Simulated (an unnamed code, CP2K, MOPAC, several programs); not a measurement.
Energy against volume for an ordered 8-atom cell of YIn3N4 on the wurtzite lattice (P3m1), at fixed shape and fractional coordinates, computed by several methods (PBE and r2SCAN, where shown, with plane waves in the unnamed code); the cell shown is that of r2SCAN. With free coordinates or axes held, a curve is too stiff, and on another method's shape its minimum isn't the method's own volume. Space group P3m1 (No. 156), trigonal; a = 3.617 Å, c = 11.460 Å in the conventional setting, 16.23 Å³ an atom. In is surrounded by 4 N at 2.18–2.19 Å; In is surrounded by 4 N at 2.16–2.18 Å; In is surrounded by 4 N at 2.18 Å; Y is surrounded by 4 N at 2.21–2.30 Å; N is surrounded by 4 In at 2.18 Å; N is surrounded by 1 In at 2.16 Å and 3 Y at 2.21 Å; N is surrounded by 3 In at 2.19 Å and 1 Y at 2.30 Å. The calculation is spin-unpolarised, and the structure need not be a phase that has been made. Energies count from each curve's lowest point; fits are third-order Birch-Murnaghan.

```xyz
8
Lattice="3.6171 0.0000 0.0000 -1.8086 3.1325 0.0000 0.0000 0.0000 11.4600" Properties=species:S:1:pos:R:3 pbc="T T T"
In    0.0000    2.0884    0.0416
In    0.0000    2.0884    5.6582
In    1.8086    1.0442    2.8483
Y     1.8086    1.0442    8.5317
N     0.0000    2.0884    2.2171
N     0.0000    2.0884    7.8215
N     1.8086    1.0442    5.0268
N     1.8086    1.0442   10.8298
```

PBE, on the shape of its own relaxed cell:
```tsv
V (Å³/atom)	E (meV/atom)
15.642	24.57
16.142	5.80
16.641	0.00
17.140	5.27
17.639	19.88
```
V₀ = 16.64 Å³ an atom and B₀ = 118 GPa.

PBE/DZVP (CP2K), on the shape of the cell shown:
```tsv
V (Å³/atom)	E (meV/atom)
14.284	186.14
15.257	60.74
16.231	5.05
17.205	0.00
18.179	31.76
```
V₀ = 16.82 Å³ an atom and B₀ = 118 GPa.

**Question.** PBE/SZV (CP2K), on the shape of the cell shown, gives
```tsv
V (Å³/atom)	E (meV/atom)
14.284	217.93
15.257	77.58
16.231	11.89
17.205	0.00
18.179	26.92
```
What equilibrium volume and bulk modulus follow?

**Answer.** V₀ = 16.97 Å³ an atom and B₀ = 119 GPa.

PM7 (MOPAC), on the shape of the cell shown, as a cluster of 72 atoms at the zone centre:

| V (Å³/atom) | E (meV/atom) |
| --- | --- |
| 14.284 | 378.78 |
| 15.257 | 130.11 |
| 16.231 | 16.82 |
| 17.205 | 0.00 |
| 18.179 | 66.88 |

The points scatter about a smooth fit, a numerical artefact, so no fit is quoted.

**Question.** r2SCAN, on the shape of its own relaxed cell, gives

| V (Å³/atom) | E (meV/atom) |
| --- | --- |
| 15.257 | 26.87 |
| 15.744 | 6.32 |
| 16.231 | 0.00 |
| 16.718 | 5.80 |
| 17.205 | 21.89 |

What equilibrium volume and bulk modulus follow?

**Answer.** V₀ = 16.23 Å³ an atom and B₀ = 133 GPa.

Wall times, where recorded: PBE single point in the unnamed code (5 runs, 8 atoms), 3.5 to 3.9 s each on 2 threads; r2SCAN single point in the unnamed code (5 runs, 8 atoms), 7.9 to 9.6 s each on 2 threads. They ran on Arm Neoverse V2. Each time covers all that its run computed. The hosts were shared with other jobs. The unnamed code was a development build.
